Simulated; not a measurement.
Theory: DFT PBE, scalar-relativistic, plane waves, PAW. Each cell gets a short relaxation within its symmetry: 420 eV, a coarse mesh through Γ, smearing of 0.15 eV, at most 16 steps to 0.08 eV/Å and 0.8 GPa. Magnetic atoms start with parallel moments. Energies are free energies per atom, good to about 0.1 eV/atom between metallic cells, end volumes are rough, and groups of ends are read at 0.1 Å.

Two trial cells of NaMnCl3, not yet relaxed:

A.

Space group Cmmm (No. 65). a = 8.021 Å, b = 8.574 Å, c = 4.286 Å, α = 90.00°, β = 90.00°, γ = 90.00°
```csv
atom,site,symmetry,x,y,z
Na,2c,mmm,0.5000,0.0000,0.5000
Mn,2d,mmm,0.0000,0.0000,0.5000
Cl,4h,2mm,0.7551,0.0000,0.5000
Cl,2a,mmm,0.0000,0.0000,0.0000
```

B.

Space group Fm-3m (No. 225). a = 9.812 Å, b = 9.812 Å, c = 9.812 Å, α = 90.00°, β = 90.00°, γ = 90.00°
```
atom  site  symmetry       x       y       z
  Na    4b      m-3m  0.5000  0.0000  0.0000
  Na    4a      m-3m  0.0000  0.0000  0.0000
  Mn    8c      -43m  0.2500  0.7500  0.7500
  Cl   24e      4m.m  0.7446  0.0000  0.0000
```

Question: Which is lower as given, and which after relaxing?

Answer: As given, B is lower by 0.23 eV/atom. Relaxed, A is lower by 0.56 eV/atom, so the order turns round. A goes from Cmmm at 29.5 Å³/atom to Cmmm at 42.3 Å³/atom and gains 0.81 eV/atom. B goes from Fm-3m at 23.6 Å³/atom to Pm-3m at 24.6 Å³/atom and gains 0.02 eV/atom. The closest pair in A goes from Mn–Cl at 1.96 Å to Mn–Cl at 2.34 Å. The closest pair in B goes from Na–Cl at 2.40 Å to Na–Cl at 2.49 Å. At the end: counting Cl atoms around Mn and Na (those within 1.25 times the shortest such distance or 1.15 times the sum of covalent radii; the shortest distance is added where it is long for a bond), A has Na 2, Mn 4 and B has Na 6, Mn 12 from 3.5 Å. The lowest end among all the guesses of this search lies 0.27 eV/atom under the better of the two.

Weakly bound directions are ill-defined at this level, which has no dispersion term (Cmmm), and this can change margins and order among such cells. No Hubbard U is applied to the 3d shell of Mn. Other magnetic orders may lie lower.

Of two of the runs behind this (PBE cell relaxation; inputs of 5 to 10 atoms), the shorter took 24 s of wall time and the longer 44 s, on one thread of Arm Neoverse V1. Launch command: `dft run input.yaml --threads 1 --pin off --max-ram 2560MiB --backend cpu --events-out ev --progress --plain --runs-dir out`. The hosts were shared, and the program was a development build.
